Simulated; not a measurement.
All numbers below come from DFT PBE, scalar-relativistic, plane waves, PAW. The screen uses 420 eV, coarse Γ-centred meshes (up to 0.6 Å⁻¹ on the start cell), Gaussian smearing of 0.2 eV, tolerances of 0.08 eV/Å and 0.8 GPa and 16 steps at most, with the symmetry of each start kept. No spin polarisation. Energies are free energies per atom, good to about 0.1 eV/atom between metallic cells, end volumes are rough, and groups of ends are read at 0.1 Å.

Two trial cells of In6O, not yet relaxed:

A.

```xyz
7
Lattice="2.8750 1.6599 5.4167 -2.8750 1.6599 5.4167 0.0000 -3.3198 5.4167" Properties=species:S:1:pos:R:3 pbc="T T T"
In    1.9168   -0.0002    9.4797
In   -0.9582    1.6600    9.4797
In   -1.9168    0.0002    6.7703
In    0.9585    1.6599    6.7703
In   -0.9585   -1.6599    9.4797
In    0.9582   -1.6600    6.7703
O     0.0000    0.0000    0.0000
```

B.

```xyz
7
Lattice="6.6544 0.0000 0.0000 -3.3272 5.7629 0.0000 0.0000 0.0000 4.3307" Properties=species:S:1:pos:R:3 pbc="T T T"
In    0.0000    3.8419    0.0000
In    3.3272    1.9210    0.0000
In    3.3272    0.0000    0.0000
In   -1.6636    2.8814    0.0000
In    1.6636    2.8814    0.0000
In    0.0000    0.0000    2.1653
O     0.0000    0.0000    0.0000
```

**Question.** Which is lower as given, and which after relaxing?

**Answer.** As given, A is lower by 5.93 eV/atom. Relaxed, A is lower by 0.53 eV/atom, so the order holds. A goes from R-3 at 22.2 Å³/atom to R-3 at 24.4 Å³/atom and gains 0.06 eV/atom. B goes from P6/mmm at 23.7 Å³/atom to P6/mmm at 45.2 Å³/atom and gains 5.46 eV/atom. The closest pair in A goes from In–O at 2.35 Å to In–O at 2.49 Å. The closest pair in B goes from In–In at 1.92 Å to In–O at 1.95 Å. At the end: counting In atoms around O (those within 1.25 times the shortest such distance or 1.15 times the sum of covalent radii, 1.27 where that leaves under three; the shortest distance is added where it exceeds 1.18 times the sum of covalent radii), A has O 6 from 2.5 Å and B has O 2.

Of two of the runs behind this (PBE cell relaxation; inputs of 7 atoms), the shorter took 18 s of wall time and the longer 60 s, on one thread of Intel Xeon 6975P-C (Granite Rapids). Launch command: `dft run input.yaml --threads 1 --pin off --max-ram 2560MiB --backend cpu --events-out ev --progress --plain --runs-dir out`. The hosts were shared with other jobs. The program was a development build.
